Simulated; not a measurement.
**A trial form of GaBiSe4**

All numbers below come from an electronic-structure code, DFT PBE, scalar-relativistic, plane waves, PAW. Cutoff 420 eV, Gaussian smearing, Γ-centred meshes. Cell and atoms relax first on a coarse mesh, the cell is then made exact in the group found at 0.06 to 0.08 Å, and last on a converged mesh; the steps can't lower the symmetry of their start. No spin polarisation.

This trial cell of GaBiSe4 was written down by chemical analogy (I-4, No. 82). Its size is a guess.

Space group I-4 (No. 82). a = 5.900 Å, b = 5.900 Å, c = 8.900 Å, α = 90.00°, β = 90.00°, γ = 90.00°
```json
{"atom": "Ga", "site": "2a", "symmetry": "-4..", "x": "0.0000", "y": "0.0000", "z": "0.0000"}
{"atom": "Bi", "site": "2d", "symmetry": "-4..", "x": "0.5000", "y": "0.0000", "z": "0.2500"}
{"atom": "Se", "site": "8g", "symmetry": "1", "x": "0.7600", "y": "0.7200", "z": "0.3650"}
```

Formation energies are uncorrected and refer to the elements' standard structures at the same level.

Q: What does it relax into?

A: The symmetry stays I-4 (No. 82). The volume per atom grows by 23.0 %, from 25.8 to 31.7 Å³. The shortest distance goes from 2.34 Å (Ga–Se) to 2.44 Å (Ga–Se). The ratio c/a of the conventional cell changes by a factor of 1.21. Conventional cell: a = 5.934 Å, c = 10.819 Å. Ga is surrounded by 4 Se at 2.44 Å; Bi is surrounded by 4 Se at 2.67 Å; around Se lie 1 Ga at 2.44 Å and 1 Bi at 2.67 Å.

```yaml
crystal:
  lattice:
    - [-2.96701, 2.96701, 5.40935]
    - [2.96701, -2.96701, 5.40935]
    - [2.96701, 2.96701, -5.40935]
  atoms:
    - { symbol: Ga, position: [0.00000, 0.00000, 0.00000] }
    - { symbol: Bi, position: [0.25000, 0.75000, 0.50000] }
    - { symbol: Se, position: [0.13003, 0.15418, 0.50550] }
    - { symbol: Se, position: [0.64868, 0.62452, 0.49450] }
    - { symbol: Se, position: [0.37548, 0.86997, 0.02416] }
    - { symbol: Se, position: [0.84582, 0.35132, 0.97584] }
```

Q: Give its energy and gap.

A: The energy over the elements is −0.159 eV/atom and the gap on the 8×8×8 mesh of the 6-atom cell is 0.07 eV.

The last run used Gaussian smearing of 0.01 eV. These runs have no spin–orbit coupling, which can matter for Bi. The reference form of Se is held partly by dispersion forces, which this level lacks. Small gaps are read on the mesh alone, and bands can cross between its points. A structure relaxed within its symmetry needn't be a true minimum. Another cell of the same search, in P2/c, lies 110 meV/atom lower, so this cell isn't the stable form at this level.

Timing: 3 of the runs behind this (PBE cell relaxation; inputs of 6 to 12 atoms) needed 35 s to 9.4 min of wall time each, on 1 to 4 threads of Intel Xeon at 2.7 GHz. Launch command of the longest: `dft run input.yaml --threads 1 --pin off --max-ram 2560MiB --backend cpu --events-out ev --progress --plain --runs-dir out`. The hosts were shared, so the times are rough. The program was a development build.
